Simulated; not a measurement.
## N started at a second open point in zincblende GaAs, 65 atoms, charge −1

All numbers come from an electronic-structure code (PAW, plane waves, no spin–orbit coupling) at the single k point (¼, ¼, ¼) without its symmetry partners. The atoms were relaxed with PBEsol in a fixed cell; other functionals are single points on those atoms unless said otherwise. The valence top and gap of the host come from its small cell on a dense mesh, with the band extrema sought between the mesh points, lined up by the mean potential, PBEsol gap 0.42 eV, r²SCAN gap 0.99 eV. The charge correction uses an assumed dielectric constant of 12.9.

Relaxed structure:

```
Ga As N
1.0
    11.32000    0.00000    0.00000
     0.00000   11.32000    0.00000
     0.00000    0.00000   11.32000
Ga As N
32 32 1
Direct
  0.00023 0.99993 0.00009
  0.00290 0.00246 0.50325
  0.00240 0.50255 0.00286
  0.99364 0.50198 0.50179
  0.50277 0.00243 0.00249
  0.50206 0.99314 0.50199
  0.50229 0.50170 0.99279
  0.47693 0.47696 0.47734
  0.24848 0.24803 0.99510
  0.27157 0.27080 0.47884
  0.24811 0.74725 0.00260
  0.24776 0.75483 0.50158
  0.74777 0.24768 0.00226
  0.75507 0.24754 0.50125
  0.75015 0.75006 0.99991
  0.74655 0.74628 0.50435
  0.24849 0.99567 0.24857
  0.24747 0.00203 0.74734
  0.27096 0.47899 0.26982
  0.24789 0.50108 0.75531
  0.74760 0.00236 0.24799
  0.75039 0.99946 0.75031
  0.75469 0.50127 0.24811
  0.74673 0.50398 0.74615
  0.99596 0.24849 0.24852
  0.00247 0.24736 0.74707
  0.00234 0.74742 0.24789
  0.99964 0.75009 0.75056
  0.47930 0.27048 0.26959
  0.50156 0.24783 0.75501
  0.50127 0.75487 0.24824
  0.50416 0.74627 0.74639
  0.12541 0.12519 0.12516
  0.13228 0.13170 0.61800
  0.13161 0.61813 0.13178
  0.12449 0.62448 0.62483
  0.61849 0.13153 0.13140
  0.62472 0.12429 0.62464
  0.62444 0.62442 0.12457
  0.61465 0.61443 0.61449
  0.37550 0.37565 0.10900
  0.37468 0.37461 0.63916
  0.37508 0.87509 0.12170
  0.37521 0.87389 0.62839
  0.87503 0.37476 0.12192
  0.87429 0.37491 0.62805
  0.87497 0.87498 0.12474
  0.87474 0.87439 0.62440
  0.37626 0.11005 0.37529
  0.37502 0.12115 0.87466
  0.37458 0.63869 0.37477
  0.37514 0.62837 0.87407
  0.87555 0.12141 0.37508
  0.87527 0.12464 0.87482
  0.87409 0.62834 0.37517
  0.87452 0.62412 0.87475
  0.11068 0.37536 0.37593
  0.12117 0.37478 0.87501
  0.12168 0.87504 0.37505
  0.12501 0.87461 0.87519
  0.63866 0.37433 0.37485
  0.62901 0.37492 0.87386
  0.62864 0.87395 0.37517
  0.62441 0.87437 0.87457
  0.37325 0.37291 0.37203
```

Chemical potentials μ are those of reference phases of the elements at zero temperature by the same functional (the usual solids, diamond for C, grey Sn, and the molecules H2, N2, O2, F2, Cl2, Br2 and S8).

| functional | E(defect) − E(host) − Σ nμ + q·E_VBM (eV) | monopole (eV) | alignment (eV) | formation energy at E_F = VBM (eV) | moment (μB) | wall time, shared host |
| --- | --- | --- | --- | --- | --- | --- |
| PBEsol | 4.61 | 0.14 | -0.05 | 4.70 | 0 (no spin) | 32 s on NVIDIA H100 (relaxation) |

(1) Estimate the formation energy and moment that r²SCAN gives on these atoms.

(2) How does the monopole term follow by hand for this cubic cell?

r²SCAN one-electron levels near the gap (the ten most localised at most), from the host's valence top, not corrected for the charge's images:

```
level (eV)  spin  filling  atoms sharing it  element of the atom with most weight
     -0.24  both     2.00              48.7                                spread
     -0.24  both     2.00              49.1                                spread
     -0.04  both     1.15              18.0                                     N
     -0.03  both     0.85              18.2                                     N
```

The charge may sit partly in a band of the host, at the cell's one k point and not at the band edge; then the formation energy is too high and the charge correction doesn't apply as it stands.

The runs had no spin polarisation though PBEsol leaves holes or close levels at the Fermi level; a state of higher spin may be lower.

All elements are taken at their own reference at once; growth conditions shift these energies, within the limits that competing phases set.

One k point and a cell of this size can leave errors of several tenths of an eV in such numbers.

## Answers

(1) 5.57 eV at E_F = VBM (5.48 eV before the monopole term 0.14 eV and the alignment -0.05 eV), moment 0 (no spin).

(2) q²·α·e²/(4πε₀)/(2εL) with the Madelung constant α = 2.837 and e²/4πε₀ = 14.40 eV·Å: 1 × 2.837 × 14.40 / (2 × 12.9 × 11.320) = 0.14 eV.
